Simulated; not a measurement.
Computed with DFT PBE, scalar-relativistic, plane waves, PAW. Settings: cutoff 420 eV, Γ-centred meshes spaced at most about 0.3 Å⁻¹, and about 0.25 Å⁻¹ or finer for metals (2π included), Gaussian smearing. No spin polarisation.

These are static total energies at zero pressure.

Two relaxed structures of Be₂ZnTe₅:

A.

Space group P-4m2 (No. 115). a = 4.041 Å, b = 4.041 Å, c = 13.822 Å, α = 90.00°, β = 90.00°, γ = 90.00°
```json
{"atom": "Be", "site": "2f", "symmetry": "2mm.", "x": "0.5000", "y": "0.5000", "z": "0.2215"}
{"atom": "Zn", "site": "1a", "symmetry": "-4m2", "x": "0.0000", "y": "0.0000", "z": "0.0000"}
{"atom": "Te", "site": "2g", "symmetry": "2mm.", "x": "0.5000", "y": "0.0000", "z": "0.3228"}
{"atom": "Te", "site": "2g", "symmetry": "2mm.", "x": "0.0000", "y": "0.5000", "z": "0.1216"}
{"atom": "Te", "site": "1d", "symmetry": "-4m2", "x": "0.0000", "y": "0.0000", "z": "0.5000"}
```

B.

Space group I4/m (No. 87). a = 7.867 Å, b = 7.867 Å, c = 6.604 Å, α = 90.00°, β = 90.00°, γ = 90.00°
```csv
atom,site,symmetry,x,y,z
Be,4d,-4..,0.0000,0.5000,0.2500
Zn,2b,4/m..,0.0000,0.0000,0.5000
Te,8h,m..,0.3251,0.8488,0.5000
Te,2a,4/m..,0.0000,0.0000,0.0000
```

Question: Which form is favoured at zero pressure, and by what margin per atom?

Answer: B is lower, by 22 meV/atom. A has space group P-4m2 (No. 115), 28.2 Å³/atom and no gap on its mesh; B has space group I4/m (No. 87), 25.5 Å³/atom and a gap of 0.31 eV. Counting Te atoms around Be and Zn (those within 1.25 times the shortest such distance or 1.15 times the sum of covalent radii, 1.27 where that leaves under three; a plus sign parts nearer from farther groups), A has Be 4, Zn 4 and B has Be 4, Zn 4+2. The denser one is the lower, and pressure would at first widen the difference. In A, Be is surrounded by 4 Te at 2.45–2.46 Å; Zn has 4 Te at 2.63 Å; Te on a site of symmetry 2mm is surrounded by 2 Be at 2.46 Å and 2 Te at 3.18 Å; 2 more sites not described. In B, around Be lie 4 Te at 2.46 Å; Zn is surrounded by 4 Te at 2.82 Å and 2 Te at 3.30 Å; around Te on a site of symmetry m lie 2 Be at 2.46 Å, 1 Zn at 2.82 Å and 1 Te at 3.07 Å; 1 more site not described. Both come from invented guesses.

For metals, differences of a few meV/atom aren't resolved. Spin–orbit coupling, which can matter for Te, is left out. Kohn–Sham gaps at this level usually fall short of measured ones. The missing spin–orbit coupling can work the other way here. Cells relaxed within their symmetry can be saddle points.
